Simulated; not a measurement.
**CuO: band structure with PBE**

Crystal: CuO.

```
Cu O
1.0
     3.28802    0.00000    0.00000
    -1.64401    2.84751    0.00000
     0.00000    0.00000    5.38502
Cu O
2 2
Direct
  0.66667 0.33333 0.00000
  0.33333 0.66667 0.50000
  0.66667 0.33333 0.62520
  0.33333 0.66667 0.12520
```

Measurements of this composition are mostly on another form, of space group No. 15.

```json
{"Program": "unnamed code", "Task": "band structure", "Functional": "PBE", "Potentials or basis": "built-in PAW", "Cutoff": "420 eV (not typed: the program's choice for these potentials)", "k mesh": "9 × 9 × 5", "Occupations": "fermi-dirac, width 0.05 eV", "Spin": "no spin polarisation", "Path": "[[\"G\", \"M\", \"K\", \"G\", \"A\", \"L\", \"H\", \"A\"], [\"L\", \"M\"], [\"K\", \"H\"]]", "Points for each segment of the path": "14"}
```

```yaml
Pressure: -9.1 GPa
Largest_force: 0.074 eV/Å
Band_gap_on_the_k_mesh: none (metal or under the smearing width)
```

Forces on the atoms (eV/Å):
```
Cu   0.000  0.000 -0.074
Cu   0.000  0.000 -0.074
O    0.000  0.000  0.074
O    0.000  0.000  0.074
```

Stress tensor (GPa, compression positive):
```
-9.59  0.00  0.00
 0.00 -9.59  0.00
 0.00  0.00 -8.20
```

Levels at the corners of the path, in eV from the Fermi level:
| point | band 23 | band 24 | band 25 | band 26 | band 27 | band 28 | band 29 | band 30 |
| --- | --- | --- | --- | --- | --- | --- | --- | --- |
| Γ | 0.02 | 0.63 | 0.74 | 0.74 | 0.92 | 5.62 | 7.69 | 13.43 |
| M | -1.15 | -1.03 | -0.16 | 0.02 | 5.91 | 6.83 | 7.76 | 8.96 |
| K | -1.25 | -0.60 | -0.59 | -0.59 | 7.73 | 7.73 | 7.96 | 7.98 |
| Γ | 0.02 | 0.63 | 0.74 | 0.74 | 0.92 | 5.62 | 7.69 | 13.43 |
| A | 0.38 | 0.38 | 0.38 | 0.38 | 3.33 | 3.33 | 10.18 | 10.18 |
| L | -0.46 | -0.46 | -0.44 | -0.44 | 6.00 | 6.00 | 8.23 | 8.23 |
| H | -1.08 | -1.08 | -0.40 | -0.40 | 7.97 | 7.97 | 8.27 | 8.27 |
| A | 0.38 | 0.38 | 0.38 | 0.38 | 3.33 | 3.33 | 10.18 | 10.18 |
| L | -0.46 | -0.46 | -0.44 | -0.44 | 6.00 | 6.00 | 8.23 | 8.23 |
| M | -1.15 | -1.03 | -0.16 | 0.02 | 5.91 | 6.83 | 7.76 | 8.96 |
| K | -1.25 | -0.60 | -0.59 | -0.59 | 7.73 | 7.73 | 7.96 | 7.98 |
| H | -1.08 | -1.08 | -0.40 | -0.40 | 7.97 | 7.97 | 8.27 | 8.27 |

Run time: 12 s on 2 threads of Arm Neoverse V1 (shared host), peak memory 0.36 GiB.

Caveat: the pressure holds a Pulay correction of +0.6 GPa for the finite cutoff; the run has no spin polarisation; semilocal functionals often make such compounds metallic where correlation or magnetic order opens a gap, which also shifts bond lengths. With open d or f shells a metallic result of PBE can be an artefact of self-interaction; +U or a hybrid may open a gap.
